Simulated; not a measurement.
Stability checks on a candidate for Mg2ZnO3

The cell was found from a structure generator's guess, not taken from experiment.

The calculation used DFT PBE, scalar-relativistic, plane waves, PAW. Settings of the last relaxation (6-atom cell): 420 eV, 12×12×4 k points, Gaussian smearing of 0.02 eV, no spin polarisation.

```cif
data_structure
_symmetry_space_group_name_H-M 'P3m1'
_symmetry_Int_Tables_number 156
_cell_length_a 3.2664
_cell_length_b 3.2664
_cell_length_c 7.9624
_cell_angle_alpha 90.000
_cell_angle_beta 90.000
_cell_angle_gamma 120.000
_cell_volume 73.57
loop_
_atom_site_label
_atom_site_type_symbol
_atom_site_symmetry_multiplicity
_atom_site_Wyckoff_symbol
_atom_site_fract_x
_atom_site_fract_y
_atom_site_fract_z
_atom_site_occupancy
Mg1 Mg 1 c 0.66667 0.33333 0.33479 1
Mg2 Mg 1 b 0.33333 0.66667 0.66877 1
Zn1 Zn 1 a 0.00000 0.00000 0.99748 1
O1 O 1 c 0.66667 0.33333 0.08444 1
O2 O 1 b 0.33333 0.66667 0.41765 1
O3 O 1 a 0.00000 0.00000 0.74688 1
```

Formation energies are uncorrected and refer to the elements' standard structures at the same level (O₂ as a molecule).

Problem. These tests were run: energy against the elements; phonons at Γ. What do they show?

Solution.

```tsv
test	result
energy against the elements	−2.202 eV/atom
phonons at Γ	lowest optical mode 97 cm⁻¹
```

It fails none of these tests. Whether a mixture of other phases lies lower isn't tested here. Phonons away from Γ weren't computed.

The run for the phonons used a 12×12×4 k mesh. Another cell of Mg2ZnO3 relaxed alike, in I4/mmm, lies 15 meV/atom lower, so this cell isn't the stable form at this level.

Wall time of the runs, where recorded: PBE single point (6 atoms), 1.3 s; PBE cell relaxation (2 runs, 6 atoms), 18 to 47 s each; PBE phonon run, 6.4 min. They ran on one thread of Intel Xeon 6975P-C (Granite Rapids). Launch command: `dft run input.yaml --threads 1 --pin off --max-ram 2560MiB --backend cpu --events-out ev --progress --plain --runs-dir out`. The times give a sense of scale, and aren't a controlled comparison. The hosts were shared with other jobs. The program was a development build.
